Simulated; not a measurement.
Bi₂Se₂Te (tetradymite), 5 atoms and 78 valence electrons in a cell of about 154 Å³, was run 10 times in a plane-wave code, each time on 4 threads of Arm Neoverse N1 (shared host). The times are single readings and vary with the host's load.

| run | k mesh | irreducible k | cutoff (eV) | plane waves | bands | SCF iterations | wall time | peak host memory (GiB) |
| --- | --- | --- | --- | --- | --- | --- | --- | --- |
| relaxation, PBE-D3(BJ) | 8×8×8 | 65 | 420 | 2919 | 47 | 41 | 69 s | 0.75 |
| relaxation, r2SCAN+rVV10 | 6×6×6 | 32 | 500 | 3937 | 47 | 38 | 100 s | 1.2 |
| bands, PBE | 8×8×8 | 65 | 420 | 3009 | 44 | 7 | ? | ? |
| single point, r2SCAN | 8×8×8 | 65 | 500 | 3937 | 44 | 7 | 28 s | 1 |
| single point, HSE06 | 4×4×4 | 13 | 420 | 3009 | 44 | 24 | ? | ? |
| single point, PBE+SOC | 8×8×8 | 65 | 420 | 3009 | 88 | 10 | ? | ? |
| single point, PBE0 | 4×4×4 | 13 | 420 | 3009 | 44 | 24 | 4.8 min | 3.4 |
| single point, LDA | 8×8×8 | 65 | 420 | 3009 | 44 | 8 | ? | ? |
| relaxation, PBE-D4 | 6×6×6 | 32 | 420 | 2907 | 47 | 24 | ? | ? |
| single point, r2SCAN0 | 4×4×4 | 13 | 500 | 3937 | 44 | 22 | 6.7 min | 4.9 |

**Question.** What time and memory did the runs marked ? need?

**Answer.**
```json
{"run": "single point, LDA", "wall time": "14 s", "peak host memory (GiB)": "0.68"}
{"run": "bands, PBE", "wall time": "18 s", "peak host memory (GiB)": "0.7"}
{"run": "relaxation, PBE-D4", "wall time": "21 s", "peak host memory (GiB)": "0.62"}
{"run": "single point, HSE06", "wall time": "4.5 min", "peak host memory (GiB)": "3.4"}
{"run": "single point, PBE+SOC", "wall time": "120 s", "peak host memory (GiB)": "1.9"}
```

Only the levels marked +SOC include spin-orbit coupling.
